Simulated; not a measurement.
# Polymorphs of TiSiMo4

Theory: DFT PBE, scalar-relativistic, plane waves, PAW. Settings: cutoff 420 eV, Γ-centred meshes spaced at most about 0.3 Å⁻¹, and about 0.25 Å⁻¹ or finer for metals (2π included), Gaussian smearing. No spin polarisation.

The zero of energy is the elements' standard structures at the same level; no fitted shifts are applied.

Temperature and zero-point effects are left out. The comparison covers the computed candidates alone.

Invented guesses were relaxed alike, and ends that match in structure were merged. ΔE counts from the first row. Coordination counts Mo or Ti atoms around Si (for each partner element, those within 1.25 times its shortest distance or 1.15 times the sum of covalent radii, where it is the nearest in units of that sum or under 1.3). The ends were matched against large subsets of the Crystallography Open Database and the Materials Project, so a missing match doesn't prove that a structure is unreported.

```csv
#,reached from,type and space group,atoms,Å³/atom,coordination,ΔE (meV/atom),gap on mesh (eV),in databases
1,NbMoSe4 type (P-6m2),P-6m2 (No. 187),6,15.7,Si 6,0,0.00,no match
2,HfZrFe4 type (F-43m),F-43m (No. 216),6,16.4,Si 16,153,0.00,no match
3,RbAlF4 type (P4/mmm),P4/mmm (No. 123),6,21.5,Si 6,1577,0.00,no match
```

The lowest: Space group P-6m2 (No. 187), hexagonal, a = 2.996 Å, c = 12.147 Å. Around Ti lie 6 Mo at 2.73 Å and 6 Ti at 3.00 Å; Si has 6 Mo at 2.58 Å and 6 Si at 3.00 Å; Mo on its first site is surrounded by 3 Si at 2.58 Å, 3 Mo at 2.68 Å and 6 Mo at 3.00 Å; around Mo on its second site lie 3 Mo at 2.68 Å, 3 Ti at 2.73 Å and 6 Mo at 3.00 Å. Its energy over the elements is +0.06 eV/atom. The separate elements lie lower, so it is unstable against them. An observed structure of this formula, if there is one, may be missing.

```cif
data_structure
_symmetry_space_group_name_H-M 'P-6m2'
_symmetry_Int_Tables_number 187
_cell_length_a 2.9957
_cell_length_b 2.9957
_cell_length_c 12.1469
_cell_angle_alpha 90.000
_cell_angle_beta 90.000
_cell_angle_gamma 120.000
_cell_volume 94.41
loop_
_atom_site_label
_atom_site_type_symbol
_atom_site_symmetry_multiplicity
_atom_site_Wyckoff_symbol
_atom_site_fract_x
_atom_site_fract_y
_atom_site_fract_z
_atom_site_occupancy
Ti1 Ti 1 b 0.00000 0.00000 0.50000 1
Si1 Si 1 a 0.00000 0.00000 0.00000 1
Mo1 Mo 2 i 0.66667 0.33333 0.15806 1
Mo2 Mo 2 h 0.33333 0.66667 0.32644 1
```

The second: Space group F-43m (No. 216), cubic, a = 7.327 Å. Around Ti lie 12 Mo at 3.04 Å and 4 Si at 3.17 Å; Si is surrounded by 12 Mo at 3.04 Å and 4 Ti at 3.17 Å; Mo is surrounded by 6 Mo at 2.58–2.60 Å, 3 Si at 3.04 Å and 3 Ti at 3.04 Å. Counting Mo or Ti atoms around Si, the first has Si 6 and the second has Si 16. Cells relaxed within their symmetry can be saddle points.

Space group F-43m (No. 216). a = 7.327 Å, b = 7.327 Å, c = 7.327 Å, α = 90.00°, β = 90.00°, γ = 90.00°
```tsv
atom	site	symmetry	x	y	z
Ti	4a	-43m	0.0000	0.0000	0.0000
Si	4d	-43m	0.2500	0.2500	0.7500
Mo	16e	.3m	0.8754	0.3754	0.8754
```

Some types were kept out of the candidates beforehand, so the set may lack a known form.
